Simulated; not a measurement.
CsCl in the rocksalt structure, relaxed with r2SCAN, was run in a PAW code under altered settings. All numbers are computed, without spin polarisation but where a row says otherwise.

```xyz
2
Lattice="0.0000 3.5023 3.5023 3.5023 0.0000 3.5023 3.5023 3.5023 0.0000" Properties=species:S:1:pos:R:3 pbc="T T T"
Cs    0.0000    0.0000    0.0000
Cl    3.5023    3.5023    3.5023
```

The base run's other keys:
```yaml
kpoints:
  mp_grid: { grid: [4, 4, 4] }
hamiltonian:
  xc: hse06
scf:
  occupations: { method: fixed }
  n_extra_bands: 4
```

It takes 10 iterations with 1687 plane waves at 420 eV and 8 k points, and leaves a mean stress of +0.21 GPa. The gap over this mesh is 6.170 eV.

Outcomes, with energy and stress as changes against the base:
```csv
setting,outcome,ΔF (meV/atom),Δ mean stress (GPa),gap on the mesh (eV),iterations
scf.exx.max_outer_iter: 1,refused,–,–,–,–
"PBE hybrid, exx coeff 0.5, omega 0.2078 1/Å",converged,–,-0.2,7.441,14
hamiltonian.xc: hiss,refused,–,–,–,–
"PBE hybrid, exx coeff -0.2, omega 0.5 1/Å",refused,–,–,–,–
magnetization.initial_magnetization: 0.5,refused,–,–,–,–
scf.mixing.beta: 5.0,refused,–,–,–,–
```
A dash marks a value that wasn't obtained or can't be compared. Stress is positive in compression.

- scf.exx.max_outer_iter: 1. The input is refused before any iteration. Error: invalid value for `scf.exx.max_outer_iter`: an exchange loop that starts behind the semilocal warm-up accepts no state before cycle 2, and this deck runs one: type 2 or more, or drop the key
- PBE hybrid, exx coeff 0.5, omega 0.2078 1/Å. That is 50 % exact exchange, screened with ω = 0.2078 1/Å, against HSE06's 25 % screened at 0.208 1/Å. The mean stress moves by -0.2 GPa and the gap on the mesh by +1.271 eV (to 7.441). Totals of different functionals aren't comparable.
- hamiltonian.xc: hiss. The program doesn't start. Error: inconsistent input (scf.exx.singularity, hamiltonian.xc): left to auto with a screened hybrid — auto would keep the own limit of the kernel of several ranges that all end (none), and with it the interaction's periodic images, which move energies and levels by what the mesh and the cell leave; type `singularity […]
- PBE hybrid, exx coeff -0.2, omega 0.5 1/Å. It is rejected at once. Error: invalid value for `hamiltonian.xc.exx.coeff`: must be finite and in (0, 1]; got -0.2
- magnetization.initial_magnetization: 0.5. The program doesn't start. Error: inconsistent input (scf.occupations.method, magnetization): a σ = 0 step fill (method: fixed, or a smearing width below the step floor) with no hard lock on the total moment puts the same N_el/2 bands in each spin channel, which gives a total moment of zero, but the starting moments sum to +0.5000 μB […]
- scf.mixing.beta: 5.0. The program doesn't start. Error: invalid value for `scf.mixing.beta`: must be finite and in (0, 1]; got 5

Spin-orbit coupling is left out.

The stress of a hybrid is loosely converged in these runs.

The meshes of the hybrids are coarse, so their gaps aren't converged to the digits shown.
